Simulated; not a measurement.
Input

```yaml
crystal:
  lattice:
    - [-1.6473705029, 1.9962185565, 1.4647080737]
    - [1.9962185565, -1.6473705029, 1.4647080737]
    - [3.4447877672, 3.4447877672, -0.8257922246]
  atoms:
    - { symbol: Au, position: [0.0413258597, 0.9586741403, 0.0] }
    - { symbol: Au, position: [0.7086741403, 0.2913258597, 0.5] }
hamiltonian:
  xc: r2scan
  pseudopotentials:
    kind: paw
    paw:
      Au: "pseudopotentials/Au.paw"
basis:
  ecutwfc: 500
  fft_grid_basis: typed
kpoints:
  mp_grid: { grid: [14, 14, 8], shift: [0, 0, 0] }
magnetization:
  spin_polarized: false
scf:
  occupations: { method: fermi_dirac, width: 0.1 }
  lower_state_search: "off"
output:
  stress: true
  write_density: true
  write_potential: true
  elf: true
  volumetric_format: npy
```

Output

```
Engine: dft, x86_64-unknown-linux-gnu
Pseudopotentials: kind: paw
Pseudopotential: Au, paw, valence charge 19, recommended cutoff 500 eV (meta_gga) 
Functional definition: r2SCAN
  parameter k0 = 0.174
  parameter k1 = 0.065
  parameter a1 = 4.9479
  exchange = r2scan_x(k0 = k0, k1 = k1, a1 = a1)
  correlation = r2scan_c
Crystal: 2 atoms, lattice volume = 37.818 Å³
Basis set: ecut = 500 eV, 967 PW (Γ), exchange–correlation on 96×96×160 points (64 copies of the dense FFT grid, shifted against one another)
Bands: 23, of which v1, the nominal top of the filled ones, is band 19 counted from 1 (18 counted from 0)
Symmetry: 4 space group operations
Space group: C2/c (ITA 15), of the structure as read, at distance tolerance 3.4e-5 Å
k-points: 429 of 1568
Non-local potential: Au, projectors of the file, l = 0: 3, l = 1: 2, l = 2: 2, l = 3: 1
PAW form: soft (Blöchl's): semilocal exchange-correlation on the pseudo side does not see the compensation charge
PAW frozen core: Au, regenerated for the run's functional (the file was generated under x = pbe(κ = 0.804, μ = 0.2195149727645171), c = pbe(β = 0.06672455060314922))
PAW one-centre angular grid: Au, 590 points (default); XC on 160 Gauss nodes
Initial density: superposition of atomic densities (neutral atoms: chi_scale 0, normalization atom), corrected by the library's trained network
Initial wavefunctions: pseudopotential atomic-orbital guess
Functional: x = r2scan, c = r2scan; τ floored in thin density (d = 2e-4 eV/Å³)
SCF iter   1: F=-26326.882262 eV  HF=-26326.943990 eV  |F-HF|=6.17e-2  |Δ(HF+E_count)|=         —  Δρ=1.49e-2  dr2=9.07e-2  dr2_τ=4.76e-3  ethr=1.77e-3  ⟨swp⟩=4.9  Hψ=38998  notcnv=0
SCF iter   2: F=-26326.922381 eV  HF=-26326.924630 eV  |F-HF|=2.25e-3  |Δ(HF+E_count)|=   1.94e-2  Δρ=5.65e-3  dr2=1.17e-2  dr2_τ=2.38e-3  ethr=2.39e-4  ⟨swp⟩=1.8  Hψ=17656  notcnv=0
SCF iter   3: F=-26326.925793 eV  HF=-26326.925645 eV  |F-HF|=1.47e-4  |Δ(HF+E_count)|=   1.02e-3  Δρ=2.19e-3  dr2=1.50e-3  dr2_τ=6.01e-5  ethr=3.08e-5  ⟨swp⟩=2.5  Hψ=16133  notcnv=0
SCF iter   4: F=-26326.926070 eV  HF=-26326.926086 eV  |F-HF|=1.58e-5  |Δ(HF+E_count)|=   4.40e-4  Δρ=6.50e-4  dr2=1.08e-4  dr2_τ=9.92e-6  ethr=3.95e-6  ⟨swp⟩=2.0  Hψ=19742  notcnv=0
SCF iter   5: F=-26326.926110 eV  HF=-26326.926114 eV  |F-HF|=4.52e-6  |Δ(HF+E_count)|=   2.86e-5  Δρ=1.70e-4  dr2=1.38e-5  dr2_τ=5.98e-7  ethr=2.84e-7  ⟨swp⟩=2.0  Hψ=16649  notcnv=0
SCF iter   6: F=-26326.926113 eV  HF=-26326.926113 eV  |F-HF|=3.98e-9  |Δ(HF+E_count)|=   7.41e-7  Δρ=3.25e-5  dr2=4.26e-7  dr2_τ=7.47e-9  ethr=3.64e-8  ⟨swp⟩=2.0  Hψ=14524  notcnv=0
SCF iter   7: F=-26326.926114 eV  HF=-26326.926114 eV  |F-HF|=1.23e-8  |Δ(HF+E_count)|=   1.36e-7  Δρ=7.18e-6  dr2=2.09e-8  dr2_τ=1.77e-9  ethr=2.63e-10  ⟨swp⟩=9.0  Hψ=65980  notcnv=0
SCF 1 converged in 7 iterations: F = -26326.926114 eV  dr2 = 2.09e-8
SCF converged after 7 iterations
Free energy (F): -26326.926114 eV
Harris-Foulkes:  -26326.926114 eV  (|F-HF|=1.23e-8)
Internal energy: -26326.904129 eV  (E = F + TS)
E sigma→0 (E₀):  -26326.915121 eV
Entropy (-TS):   -0.021984 eV (-10.992 meV/atom)
Fermi energy:    17.758815 eV
--- Per-component energies (eV) ---
  E_band       = -539.036036
  E_kinetic    = 1208.210124
  E_local      = -3730.261923  (includes V_loc(G=0)·N_el)
  E_nonlocal   = 152.469201
  E_hartree    = 1575.486154
  E_xc         = -434.407097
  E_vxc        = -610.892761  (∫ρ·V_xc dr)
  E_paw        = -19462.844734  (= ΣΔE_a)
  E_vpaw       = -751.313626  (= ΣTr[D̂ρ^β])
  E_aug_tail   = 0.001577  (compensation charges beyond the density's cutoff)
  E_vtau       = 41.772250  (kinetic-family band-sum trace: ∫τ·v_τ [+ j·A + Jᵃ·Aᵃ] dr)
  E_ewald      = -5635.204784
  E_core_change = -0.352647  (= ΣΔE_core)
  E_smearing   = -0.021984  (= −TS)
  E_closure    = 0.000000  (closes the sum)
  Σ components = -26326.926114   (vs F -26326.926114, Δ=0.00e0)
--- Stress (GPa, compression-positive) ---
       -8.732069       0.310179      -0.064698
        0.310179      -8.732069      -0.064698
       -0.064698      -0.064698      -9.032823
  P = ⅓ Tr σ = -8.8323 GPa (-88.323 kbar)
--- Band table (eV; the first three rows and the last of 429) ---
  k-point 0: bands = ["-89.4936", "-89.4869", "-40.4330", "-40.3107", "-40.3106", "-40.2894", "-40.2891", "-40.2887", "8.7802", "11.0445", "13.2461", "13.4349", "13.4533", "13.7092", "13.7217", "14.2387", "14.2515", "15.4623", "15.4691", "17.3527", "20.1614", "33.0036", "34.2121"]
  k-point 1: bands = ["-89.4933", "-89.4871", "-40.4276", "-40.3099", "-40.3098", "-40.2943", "-40.2902", "-40.2899", "8.9049", "11.0435", "13.2196", "13.4039", "13.4216", "13.6739", "13.6864", "14.3293", "14.3422", "15.4457", "15.4512", "16.4038", "21.3525", "32.7328", "34.3051"]
  k-point 2: bands = ["-89.4926", "-89.4879", "-40.4121", "-40.3100", "-40.3075", "-40.3075", "-40.2925", "-40.2923", "9.2654", "11.0087", "13.1604", "13.3560", "13.3721", "13.5844", "13.5967", "14.5467", "14.5588", "14.9985", "15.3849", "15.3869", "23.5041", "32.1364", "33.8668"]
  k-point 428: bands = ["-89.4848", "-89.4848", "-40.4398", "-40.4398", "-40.3320", "-40.3320", "-40.3316", "-40.3316", "11.3944", "11.3944", "12.3211", "12.3211", "14.3920", "14.3920", "15.3634", "15.3634", "15.8087", "15.8087", "18.5772", "18.5772", "21.3231", "21.3231", "31.2291"]
```

Command:

```sh
dft run input.yaml --threads 1 --pin off --max-ram 3584MiB --backend cpu --events-out ev --progress --plain --runs-dir out
```

On 1 thread of Intel(R) Xeon(R) Platinum 8259CL CPU @ 2.50GHz (Skylake/Cascade Lake) (shared host) this took about 64 s of wall time and 64 s of CPU time.
